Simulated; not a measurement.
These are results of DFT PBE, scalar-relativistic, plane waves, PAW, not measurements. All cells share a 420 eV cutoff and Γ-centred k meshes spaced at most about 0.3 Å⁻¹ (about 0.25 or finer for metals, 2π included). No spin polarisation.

Each guess is relaxed in cell and atoms at zero pressure, on a coarse mesh first where it starts far from rest and then on a converged one. The steps can't lower the symmetry of the start, but it can rise. Energies are static (0 K, no zero-point motion).

Two unrelaxed guesses for Al3C2:

Guess 1.

```xyz
5
Lattice="3.1963 0.0000 0.0000 0.0000 3.1963 0.0000 0.0000 0.0000 6.5334" Properties=species:S:1:pos:R:3 pbc="T T T"
Al    0.0000    1.5982    2.3863
Al    1.5982    0.0000    4.1471
Al    1.5982    1.5982    0.0000
C     1.5982    0.0000    1.7128
C     0.0000    1.5982    4.8206
```

Guess 2.

```xyz
5
Lattice="4.4698 0.0000 0.0000 -2.2349 3.8709 0.0000 0.0000 0.0000 4.8920" Properties=species:S:1:pos:R:3 pbc="T T T"
Al    2.2349    0.0000    2.4460
Al   -1.1174    1.9355    2.4460
Al    1.1174    1.9355    2.4460
C     0.0000    2.5806    3.3760
C     2.2349    1.2903    1.5160
```

Question: Which guess leads to the lower structure, and by how much?

Answer: Guess 1 ends lower, by 93 meV/atom. Guess 1: P-4m2 at 13.3 Å³/atom → P-4m2 at 10.8 Å³/atom; Guess 2: P-3m1 at 16.9 Å³/atom → P6/mmm at 14.1 Å³/atom. Counting C atoms around Al (those within 1.25 times the shortest such distance or 1.15 times the sum of covalent radii; a slash parts the counts of unlike sites), the end of guess 1 has Al 4/5 and the end of guess 2 has Al 4. End of guess 1. Conventional cell: a = 3.076 Å, c = 5.702 Å. Al on a site of symmetry 2mm is surrounded by 5 C at 2.11–2.23 Å and 2 Al at 2.55 Å; Al on a site of symmetry -4m2 has 4 C at 2.19 Å and 4 Al at 2.55 Å; C is surrounded by 7 Al at 2.11–2.23 Å. End of guess 2. Conventional cell: a = 5.330 Å, c = 2.875 Å. Around Al lie 4 C at 2.11 Å; C is surrounded by 6 Al at 2.11 Å.

Ends held by symmetry can be saddle points. Neither end is the lowest form computed: that has the anti-tetradymite type, space group R-3m (No. 166) and lies 239 meV/atom below the better end. Even the lowest of the cells shown lies +0.40 eV/atom against the elements. In P-4m2, P6/mmm an odd number of electrons in the primitive cell allows no gap without spin; a larger cell or a magnetic state could open one. Some structure types and database cells were kept out of the candidates from the start, so a known form may be missing.
